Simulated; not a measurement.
This Sn₃P₂ structure is the end of a relaxation. The cell was found from a proposed guess, not taken from experiment.

Method: DFT PBE, scalar-relativistic, plane waves, PAW. Cutoff 420 eV, Γ-centred mesh, Gaussian smearing, no spin polarisation.

```
Sn P
1.0
     2.01727    1.16467    8.68236
    -2.01727    1.16467    8.68236
     0.00000   -2.32934    8.68236
Sn P
3 2
Direct
  0.21276 0.21276 0.21276
  0.78724 0.78724 0.78724
  0.00000 0.00000 0.00000
  0.60033 0.60033 0.60033
  0.39967 0.39967 0.39967
```

Energies over the elements count from the elements' standard structures at the same level, with no fitted energy shifts. The references include grey tin and black phosphorus.

**Question.** Find its symmetry and describe it.

**Answer.** R-3m (No. 166), the anti-tetradymite type. Conventional cell: a = 4.035 Å, c = 26.047 Å. Around Sn on a site of symmetry 3m lie 3 P at 2.72 Å; Sn on a site of symmetry -3m is surrounded by 6 P at 2.90 Å; P is surrounded by 3 Sn at 2.72 Å and 3 Sn at 2.90 Å.

**Question.** What is its formation energy per atom?

**Answer.** −0.03 eV/atom. Whether it is stable depends on the other phases of the system, which aren't compared here.

**Question.** Is it a metal?

**Answer.** Yes, bands cross the Fermi level on the 12×12×12 mesh.

The last run used a 12×12×12 mesh for its 5-atom cell and Gaussian smearing of 0.10 eV. The k mesh leaves some 4 meV/atom of noise in the energy of each metallic cell. The reference form of P is held partly by dispersion forces, which this level lacks. A later test with randomly moved atoms came back to the same energy, though modes that don't fit the test's cell weren't probed.

Time and hardware: of two of the runs behind this (PBE cell relaxation; inputs of 5 atoms), the shorter took 35 s of wall time and the longer 5 min, on one thread of Intel Xeon at 2.7 GHz. Launch command: `dft run input.yaml --threads 1 --pin off --max-ram 2560MiB --backend cpu --events-out ev --progress --plain --runs-dir out`. The hosts were shared with other jobs. The program was a development build.
